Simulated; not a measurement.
Input for the program (plane-wave DFT, PAW):

```yaml
crystal:
  lattice:
    - [3.9882502351, 0.0, 0.0]
    - [-1.9941251176, 3.4539260203, 0.0]
    - [0.0, 0.0, 9.8619633379]
  atoms:
    - { symbol: Ga, position: [0.0, 0.0, 0.0] }
    - { symbol: As, position: [0.0, 0.0, 0.25] }
    - { symbol: Ga, position: [0.3333333333, 0.6666666667, 0.3333333333] }
    - { symbol: As, position: [0.3333333333, 0.6666666667, 0.5833333333] }
    - { symbol: Ga, position: [0.6666666667, 0.3333333333, 0.6666666667] }
    - { symbol: As, position: [0.6666666667, 0.3333333333, 0.9166666667] }
basis:
  ecutwfc: 420
kpoints:
  mp_grid: { grid: [12, 12, 4] }
hamiltonian:
  xc: pbesol
scf:
  occupations: { method: gaussian, width: 0.02 }
output:
  forces: true
  stress: true
  eigenvalues: true
  populations: true
relax:
  adjacent_minimum: "off"
  f_tol: 0.01
  max_steps: 45
  cell: { stress_tol: 0.05 }
```

Command:
```bash
dft run input.yaml --threads 1 --pin off --max-ram 2560MiB --backend cpu --events-out ev --progress --plain --runs-dir out
```

The calculation used DFT PBEsol, scalar-relativistic, plane waves, PAW.

From the run's log, abridged:

```
Pseudopotentials: kind: paw
Pseudopotential: Ga, paw, valence charge 13, recommended cutoff 420 eV (normal)
Pseudopotential: As, paw, valence charge 15, recommended cutoff 420 eV (normal)
Functional definition: PBEsol
Crystal: 6 atoms, lattice volume = 135.850 Å³
Basis set: ecut = 420 eV, 2685 PW (Γ), exchange–correlation on 54×54×144 points (8 copies of the dense FFT grid, shifted against one another)
Bands: 51, of which v1, the nominal top of the filled ones, is band 42 counted from 1 (41 counted from 0)
Symmetry: 18 space group operations
Space group: R3m (ITA 160), of the structure as read, at distance tolerance 5.1e-5 Å
k-points: 69 of 576 (time reversal used)
Initial density: superposition of atomic densities (neutral atoms: chi_scale 0, normalization atom), corrected by the library's trained network
Initial wavefunctions: pseudopotential atomic-orbital guess
Functional: x = pbesol(κ = 0.804, μ = 0.12345679), c = pbesol(β = 0.046)
SCF iter   1: F=—  HF=-25670.586794 eV  |F-HF|=—  |Δ(HF+E_count)|=         —  Δρ=3.42e-3  dr2=2.54e-2  ethr=1.77e-3  ⟨swp⟩=6.4  Hψ=11722  notcnv=0
SCF iter   2: F=—  HF=-25670.576983 eV  |F-HF|=—  |Δ(HF+E_count)|=   9.81e-3  Δρ=1.79e-3  dr2=6.45e-3  ethr=3.03e-5  ⟨swp⟩=2.1  Hψ=5306  notcnv=0  defer=229
SCF iter   3: F=—  HF=-25670.576281 eV  |F-HF|=—  |Δ(HF+E_count)|=   7.02e-4  Δρ=6.14e-4  dr2=7.25e-4  ethr=7.68e-6  ⟨swp⟩=2.0  Hψ=5545  notcnv=0  defer=229
SCF iter   4: F=—  HF=-25670.576270 eV  |F-HF|=—  |Δ(HF+E_count)|=   1.08e-5  Δρ=2.65e-4  dr2=1.66e-4  ethr=8.64e-7  ⟨swp⟩=2.0  Hψ=5153  notcnv=0  defer=229
SCF iter   5: F=—  HF=-25670.576282 eV  |F-HF|=—  |Δ(HF+E_count)|=   1.20e-5  Δρ=1.32e-4  dr2=2.32e-5  ethr=1.97e-7  ⟨swp⟩=2.0  Hψ=5153  notcnv=0  defer=229
SCF iter   6: F=—  HF=-25670.576290 eV  |F-HF|=—  |Δ(HF+E_count)|=   8.17e-6  Δρ=2.29e-5  dr2=4.74e-7  ethr=2.76e-8  ⟨swp⟩=2.0  Hψ=5153  notcnv=0  defer=229
SCF iter   7: F=—  HF=-25670.576291 eV  |F-HF|=—  |Δ(HF+E_count)|=   9.69e-7  Δρ=6.91e-6  dr2=4.41e-8  ethr=1.19e-10  ⟨swp⟩=8.7  Hψ=15616  notcnv=0
SCF iter   8: F=-25670.576291 eV  HF=-25670.576291 eV  |F-HF|=3.58e-9  |Δ(HF+E_count)|=   2.56e-8  Δρ=1.44e-6  dr2=1.47e-9  ethr=5.25e-11  ⟨swp⟩=4.0  Hψ=12174  notcnv=0
SCF 1 converged in 8 iterations: F = -25670.576291 eV  dr2 = 1.47e-9
relax step   1: F+E_penalty+E_count = -25670.57629085 eV  Δ(F+E_penalty+E_count) = +0.000e0 eV  max|allowed force component| = 7.623e-2 eV/Å  Δτ_max = 0.0000 Å  P = +0.058 GPa  Ω = 135.850 Å³  (8 SCF iters, dr2 threshold 1.00e-7 eV, accepted)
Crystal: 6 atoms, lattice volume = 135.924 Å³
Basis set: ecut = 420 eV, 2673 PW (Γ), exchange–correlation on 54×54×144 points (8 copies of the dense FFT grid, shifted against one another)
Initial density: handed on by an earlier stage of this run
Initial wavefunctions: those handed on with the density
SCF iter   1: F=—  HF=-25670.579851 eV  |F-HF|=—  |Δ(HF+E_count)|=         —  Δρ=6.33e-4  dr2=5.84e-4  ethr=3.85e-7  ⟨swp⟩=3.2  Hψ=17542  notcnv=0
SCF iter   2: F=—  HF=-25670.579679 eV  |F-HF|=—  |Δ(HF+E_count)|=   1.72e-4  Δρ=3.48e-4  dr2=1.81e-4  ethr=3.85e-7  ⟨swp⟩=2.0  Hψ=4214  notcnv=0
SCF iter   3: F=—  HF=-25670.579609 eV  |F-HF|=—  |Δ(HF+E_count)|=   6.98e-5  Δρ=2.82e-5  dr2=1.29e-6  ethr=1.65e-7  ⟨swp⟩=2.0  Hψ=4337  notcnv=0
SCF iter   4: F=-25670.579610 eV  HF=-25670.579610 eV  |F-HF|=1.04e-7  |Δ(HF+E_count)|=   4.50e-7  Δρ=7.92e-6  dr2=9.05e-8  ethr=5.48e-10  ⟨swp⟩=6.1  Hψ=14976  notcnv=0
SCF 2 converged in 4 iterations: F = -25670.579610 eV  dr2 = 9.05e-8
relax step   2: F+E_penalty+E_count = -25670.57960978 eV  Δ(F+E_penalty+E_count) = -3.319e-3 eV  max|allowed force component| = 4.827e-2 eV/Å  Δτ_max = 0.0035 Å  P = +0.010 GPa  Ω = 135.924 Å³  energy of the carried Pulay correction = -1.383e-5 eV  (4 SCF iters, dr2 threshold 6.00e-7 eV, accepted)
Crystal: 6 atoms, lattice volume = 135.946 Å³
SCF iter   1: F=—  HF=-25670.580089 eV  |F-HF|=—  |Δ(HF+E_count)|=         —  Δρ=3.02e-4  dr2=4.70e-5  ethr=5.32e-8  ⟨swp⟩=2.6  Hψ=14766  notcnv=0
SCF iter   2: F=—  HF=-25670.580069 eV  |F-HF|=—  |Δ(HF+E_count)|=   2.06e-5  Δρ=1.53e-4  dr2=1.39e-5  ethr=5.32e-8  ⟨swp⟩=1.0  Hψ=3519  notcnv=0
SCF iter   3: F=—  HF=-25670.580066 eV  |F-HF|=—  |Δ(HF+E_count)|=   2.86e-6  Δρ=1.53e-5  dr2=3.88e-7  ethr=1.66e-8  ⟨swp⟩=3.0  Hψ=6164  notcnv=0
SCF iter   4: F=—  HF=-25670.580066 eV  |F-HF|=—  |Δ(HF+E_count)|=   1.58e-9  Δρ=1.04e-5  dr2=1.11e-7  ethr=1.73e-10  ⟨swp⟩=5.8  Hψ=14730  notcnv=0
SCF iter   5: F=-25670.580066 eV  HF=-25670.580066 eV  |F-HF|=6.21e-9  |Δ(HF+E_count)|=   1.05e-7  Δρ=2.86e-6  dr2=8.10e-9  ethr=1.32e-10  ⟨swp⟩=4.1  Hψ=11781  notcnv=0
SCF 3 converged in 5 iterations: F = -25670.580066 eV  dr2 = 8.10e-9
relax step   3: F+E_penalty+E_count = -25670.58006579 eV  Δ(F+E_penalty+E_count) = -4.560e-4 eV  max|allowed force component| = 9.779e-3 eV/Å  Δτ_max = 0.0028 Å  P = -0.002 GPa  Ω = 135.946 Å³  energy of the carried Pulay correction = -1.809e-5 eV  (5 SCF iters, dr2 threshold 1.46e-7 eV, accepted)
Initial wavefunctions: pseudopotential atomic-orbital guess (no wavefunctions were taken with the density)
SCF iter   1: F=—  HF=-25670.579635 eV  |F-HF|=—  |Δ(HF+E_count)|=         —  Δρ=1.89e-4  dr2=1.03e-6  ethr=2.76e-7  ⟨swp⟩=3.0  Hψ=20113  notcnv=0
SCF iter   2: F=—  HF=-25670.579978 eV  |F-HF|=—  |Δ(HF+E_count)|=   3.43e-4  Δρ=9.54e-5  dr2=2.62e-7  ethr=1.23e-9  ⟨swp⟩=2.2  Hψ=5343  notcnv=0
SCF iter   3: F=—  HF=-25670.580088 eV  |F-HF|=—  |Δ(HF+E_count)|=   1.10e-4  Δρ=3.58e-6  dr2=6.80e-9  ethr=3.12e-10  ⟨swp⟩=2.5  Hψ=5583  notcnv=0
SCF iter   4: F=—  HF=-25670.580088 eV  |F-HF|=—  |Δ(HF+E_count)|=   7.81e-8  Δρ=8.06e-7  dr2=5.55e-10  ethr=8.09e-12  ⟨swp⟩=2.0  Hψ=6417  notcnv=0
SCF iter   5: F=—  HF=-25670.580088 eV  |F-HF|=—  |Δ(HF+E_count)|=   4.14e-9  Δρ=2.92e-7  dr2=1.83e-10  ethr=1.00e-12  ⟨swp⟩=4.0  Hψ=12525  notcnv=0
SCF iter   6: F=-25670.580088 eV  HF=-25670.580088 eV  |F-HF|=4.37e-11  |Δ(HF+E_count)|=  1.24e-10  Δρ=1.41e-7  dr2=4.11e-11  ethr=1.00e-12  ⟨swp⟩=3.0  Hψ=13109  notcnv=0
SCF 4 converged in 6 iterations: F = -25670.580088 eV  dr2 = 4.11e-11
SCF converged after 6 iterations
Free energy (F): -25670.580088 eV
Harris-Foulkes:  -25670.580088 eV  (|F-HF|=4.37e-11)
Internal energy: -25670.580088 eV  (E = F + TS)
E sigma→0 (E₀):  -25670.580088 eV
Fermi energy:    8.220296 eV
--- Per-component energies (eV) ---
  E_band       = -951.708996
  E_kinetic    = 658.008167
  E_local      = -11769.568876  (includes V_loc(G=0)·N_el)
  E_nonlocal   = -726.943047
  E_hartree    = 5920.289254
  E_xc         = -441.673394
  E_vxc        = -412.217119  (∫ρ·V_xc dr)
  E_paw        = -11228.123173  (= ΣΔE_a)
  E_vpaw       = -541.566417  (= ΣTr[D̂ρ^β])
  E_aug_tail   = -0.000409  (compensation charges beyond the density's cutoff)
  E_ewald      = -8088.056830
  E_core_change = 5.488220  (= ΣΔE_core)
  E_smearing   =  0.000000  (= −TS)
--- Forces (eV/Å), atoms counted from 1 ---
  atom   1  Ga     0.00000000     0.00000000     0.00977319
  atom   2  As     0.00000000     0.00000000    -0.00977347
  atom   3  Ga     0.00000000     0.00000000     0.00977319
  atom   4  As     0.00000000     0.00000000    -0.00977347
  atom   5  Ga     0.00000000     0.00000000     0.00977319
  atom   6  As     0.00000000     0.00000000    -0.00977347
--- Stress (GPa, compression-positive) ---
        0.007996       0.000000       0.000000
        0.000000       0.007996       0.000000
        0.000000       0.000000      -0.021492
  P = ⅓ Tr σ = -0.0018 GPa (-0.018 kbar)
--- Band table (eV; the first three rows and the last of 69) ---
  k-point 0: bands = ["-27.1592", "-27.1592", "-27.1590", "-27.1588", "-27.1588", "-27.1585", "-27.1585", "-27.1585", "-27.1585", "-27.1493", "-27.1493", "-27.1491", "-27.1491", "-27.1491", "-27.1491", "-6.8315", "-6.8315", "-6.7686", "-6.7686", "-6.7684", "-6.7528", "-6.7528", "-6.7528", "-6.7528", "-6.6898", "-6.6898", "-6.6883", "-6.6883", "-6.6883", "-6.6883", "-4.7227", "-3.5761", "-3.5761", "2.6166", "2.6166", "7.0803", "7.0803", "7.0803", "7.0803", "8.0056", "8.0056", "8.0127", "8.4279", "9.1435", "9.1435", "11.7076", "11.7092", "11.7092", "12.6642", "12.6642", "12.6642"]
  k-point 1: bands = ["-27.1591", "-27.1591", "-27.1590", "-27.1589", "-27.1588", "-27.1588", "-27.1588", "-27.1584", "-27.1584", "-27.1493", "-27.1493", "-27.1492", "-27.1492", "-27.1490", "-27.1490", "-6.8447", "-6.8122", "-6.7748", "-6.7669", "-6.7669", "-6.7573", "-6.7573", "-6.7501", "-6.7501", "-6.6900", "-6.6900", "-6.6896", "-6.6896", "-6.6868", "-6.6868", "-4.6408", "-4.0307", "-3.1501", "1.7106", "3.8531", "6.7696", "6.9207", "6.9207", "7.3280", "7.3280", "7.8920", "7.8920", "8.9810", "9.2983", "9.3810", "11.8489", "11.8779", "11.8779", "12.5696", "12.5696", "12.6278"]
  k-point 2: bands = ["-27.1590", "-27.1590", "-27.1590", "-27.1590", "-27.1590", "-27.1590", "-27.1588", "-27.1584", "-27.1584", "-27.1492", "-27.1492", "-27.1492", "-27.1492", "-27.1490", "-27.1490", "-6.8494", "-6.7914", "-6.7914", "-6.7626", "-6.7626", "-6.7626", "-6.7626", "-6.7492", "-6.7492", "-6.6901", "-6.6901", "-6.6901", "-6.6901", "-6.6861", "-6.6861", "-4.4024", "-4.4024", "-2.9600", "1.3588", "5.2756", "5.2756", "6.8660", "6.8660", "7.6251", "7.6251", "7.6251", "7.6251", "8.9248", "9.5695", "9.5695", "12.2547", "12.2547", "12.2547", "12.2547", "12.5991", "12.5991"]
  k-point 68: bands = ["-27.1588", "-27.1588", "-27.1588", "-27.1585", "-27.1585", "-27.1585", "-27.1576", "-27.1576", "-27.1576", "-27.1493", "-27.1493", "-27.1493", "-27.1488", "-27.1488", "-27.1488", "-6.8629", "-6.8629", "-6.8629", "-6.7405", "-6.7405", "-6.7405", "-6.7297", "-6.7297", "-6.7297", "-6.6979", "-6.6979", "-6.6979", "-6.6866", "-6.6866", "-6.6866", "-2.4125", "-2.4125", "-2.4125", "1.5081", "1.5081", "1.5081", "4.3290", "4.3290", "4.3290", "5.5435", "5.5435", "5.5435", "11.5589", "11.5589", "11.5589", "12.2860", "12.2860", "12.2860", "14.1466", "14.1466", "14.1466"]
--- Relaxed structure (3 steps of the walk, 3 accepted, 1 SCFs on fresh bases) ---
  F+E_penalty+E_count = -25670.58008801 eV   max|allowed force component| = 9.773e-3 eV/Å   (the final SCF, on the basis selected at the relaxed cell)
  cell:  # Å, volume = 135.9465 Å³
    - [4.00204752, 0.0, 0.0]
    - [-2.00102376, 3.46587481, 0.0]
    - [0.0, 0.0, 9.80105586]
  atoms:
    - { symbol: Ga, position: [0.0, 0.0, -6.24561170e-5] }
    - { symbol: As, position: [0.0, 0.0, 0.25006245] }
    - { symbol: Ga, position: [0.33333333, 0.66666666, 0.33327087] }
    - { symbol: As, position: [0.33333333, 0.66666666, 0.58339578] }
    - { symbol: Ga, position: [0.66666666, 0.33333333, 0.66660421] }
    - { symbol: As, position: [0.66666666, 0.33333333, 0.91672912] }
--- Löwdin populations: 6 sites ---
  site symbol q [e]
     0     Ga     12.9611
     1     As     14.9992
     2     Ga     12.9611
     3     As     14.9992
     4     Ga     12.9611
     5     As     14.9992
  spilling = 0.001418 (of n_electrons = 84.000000)
```

The relaxation met its thresholds.

Time: 5.9 min on 1 thread of Intel(R) Xeon(R) Processor @ 2.50GHz (Skylake/Cascade Lake), with other jobs on the host, peak memory 0.63 GiB.